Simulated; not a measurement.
# AlH3: the cost of one run

Method: DFT, PBE, plane-wave PAW, default files, scalar-relativistic, as far as a step names no other.

1 further run of the same task is left out (set aside as unsound or not needed).

### 1 The starting structure

The structure is orthorhombic, space group Pnnm (No. 58). Conventional cell: a = 5.381 Å, b = 7.356 Å, c = 5.775 Å, α = 90.00°, β = 90.00°, γ = 90.00°. Al (site symmetry 2/m) is surrounded by 6 H at 1.72 to 1.74 Å. Al (site symmetry m) has 6 H at 1.68 to 1.76 Å as nearest neighbours. H (site symmetry 2/m) is surrounded by 2 Al at 1.68 Å. Around H (site symmetry 1) lie 2 Al at 1.72 to 1.73 Å. H (site symmetry m) has 2 Al at 1.72 to 1.76 Å as nearest neighbours. H (site symmetry m) has 2 Al at 1.70 to 1.74 Å as nearest neighbours.

Structure file:

```xyz
24
Lattice="5.3806 0.0000 0.0000 0.0000 7.3555 0.0000 0.0000 0.0000 5.7751" Properties=species:S:1:pos:R:3 pbc="T T T"
Al    0.0000    0.0000    2.8875
Al    2.6903    3.6778    0.0000
Al    4.2448    0.6361    0.0000
Al    1.1358    6.7194    0.0000
Al    1.5545    3.0416    2.8875
Al    3.8261    4.3139    2.8875
H     0.0000    3.6778    2.8875
H     2.6903    0.0000    0.0000
H     4.2860    0.6334    1.7255
H     1.0946    6.7222    1.7255
H     1.5957    3.0444    1.1621
H     3.7850    4.3111    1.1621
H     1.0946    6.7222    4.0496
H     4.2860    0.6334    4.0496
H     3.7850    4.3111    4.6130
H     1.5957    3.0444    4.6130
H     0.5429    1.0253    0.0000
H     4.8377    6.3302    0.0000
H     3.2332    2.6524    2.8875
H     2.1474    4.7031    2.8875
H     3.6520    2.2250    0.0000
H     1.7286    5.1305    0.0000
H     0.9617    1.4528    2.8875
H     4.4189    5.9028    2.8875
```

The earlier run gave: gap on the mesh 3.33 eV, largest force 0.023 eV/Å, pressure 1.2 GPa.

The printed gradients, by site:

| site | atoms | first shell | V_zz (10²¹ V/m²) | η | C_Q (MHz) |
| --- | --- | --- | --- | --- | --- |
| Al1 | 1, 2 | 6 H at 1.72–1.74 Å | 0.95 | 0.06 | 3.36 (²⁷Al) |
| Al3 | 3, 4, 5, 6 | 6 H at 1.68–1.76 Å | -0.75 | 0.70 | -2.67 (²⁷Al) |
| H7 | 7, 8 | 2 Al at 1.68 Å, angle 180° | 1.70 | 0.00 | 0.118 (²H) |
| H9 | 9, 10, 11, 12, … | 2 Al at 1.72–1.73 Å, angle 134°; also 1 Al at 3.09 Å | 1.17 | 0.23 | 0.081 (²H) |
| H17 | 17, 18, 19, 20 | 2 Al at 1.72–1.76 Å, angle 97°; also 2 Al at 3.11 Å | -0.61 | 0.80 | -0.042 (²H) |
| H21 | 21, 22, 23, 24 | 2 Al at 1.70–1.74 Å, angle 167° | 1.48 | 0.02 | 0.102 (²H) |

C_Q = eQV_zz/h, which is 24.18 MHz for Q = 1 b and V_zz = 10²¹ V/m²; η = (V_xx − V_yy)/V_zz. Quadrupole moments are those of Pyykkö's year-2017 table.

### 2 Trying other settings (kpoints.mp_grid.shift = [0.5, 0.5, 0.5], scf.convergence.dr2_threshold = 1e-09, magnetization = spin_polarized: true)

input.yaml reads:

```yaml
crystal:
  lattice:
    - [5.38062, 0.0, 0.0]
    - [0.0, 7.35553, 0.0]
    - [0.0, 0.0, 5.77509]
  atoms:
    - { symbol: Al, position: [0.0, 0.0, 0.5], spin: 2.0 }
    - { symbol: Al, position: [0.5, 0.5, 0.0], spin: 3.0 }
    - { symbol: Al, position: [0.788907122, 0.0864835467, 0.0], spin: 1.0 }
    - { symbol: Al, position: [0.211092878, 0.9135164533, 0.0], spin: 1.0 }
    - { symbol: Al, position: [0.288907122, 0.4135164533, 0.5], spin: 1.0 }
    - { symbol: Al, position: [0.711092878, 0.5864835467, 0.5], spin: 2.0 }
    - { symbol: H, position: [0.0, 0.5, 0.5], spin: 2.0 }
    - { symbol: H, position: [0.5, 0.0, 0.0], spin: 3.0 }
    - { symbol: H, position: [0.7965577304, 0.0861065767, 0.2987781935], spin: 2.0 }
    - { symbol: H, position: [0.2034422696, 0.9138934233, 0.2987781935], spin: 2.0 }
    - { symbol: H, position: [0.2965577304, 0.4138934233, 0.2012218065], spin: 3.0 }
    - { symbol: H, position: [0.7034422696, 0.5861065767, 0.2012218065], spin: 1.0 }
    - { symbol: H, position: [0.2034422696, 0.9138934233, 0.7012218065], spin: 1.0 }
    - { symbol: H, position: [0.7965577304, 0.0861065767, 0.7012218065], spin: 1.0 }
    - { symbol: H, position: [0.7034422696, 0.5861065767, 0.7987781935], spin: 2.0 }
    - { symbol: H, position: [0.2965577304, 0.4138934233, 0.7987781935], spin: 3.0 }
    - { symbol: H, position: [0.100906378, 0.1393944469, 0.0], spin: 1.0 }
    - { symbol: H, position: [0.899093622, 0.8606055531, 0.0], spin: 3.0 }
    - { symbol: H, position: [0.600906378, 0.3606055531, 0.5], spin: 3.0 }
    - { symbol: H, position: [0.399093622, 0.6393944469, 0.5], spin: 3.0 }
    - { symbol: H, position: [0.6787372792, 0.3024919061, 0.0], spin: 1.0 }
    - { symbol: H, position: [0.3212627208, 0.6975080939, 0.0], spin: 2.0 }
    - { symbol: H, position: [0.1787372792, 0.1975080939, 0.5], spin: 2.0 }
    - { symbol: H, position: [0.8212627208, 0.8024919061, 0.5], spin: 1.0 }
kpoints:
  mp_grid: { grid: [5, 4, 5], shift: [0.5, 0.5, 0.5] }
scf:
  occupations: { method: fermi_dirac, width: 0.02 }
  convergence: { dr2_threshold: 1.0e-09 }
hamiltonian:
  xc: pbe
  pseudopotentials: { kind: paw }
output:
  forces: true
  stress: true
  populations: true
  efg:
    quadrupole_moments_barn: { Al: 0.1466, H: 0.00285783 }
    contact_densities: true
magnetization:
  spin_polarized: true
```

Started as:

```bash
$ dft run input.yaml --threads 1 --pin off --max-ram 3072MiB --backend cpu --events-out ev --progress --plain --runs-dir out
```

What time and memory should one allow on 1 thread of Intel Xeon Platinum 8488C (Sapphire Rapids), shared host?

About 2.2 min, with a peak of 1.3 GiB.
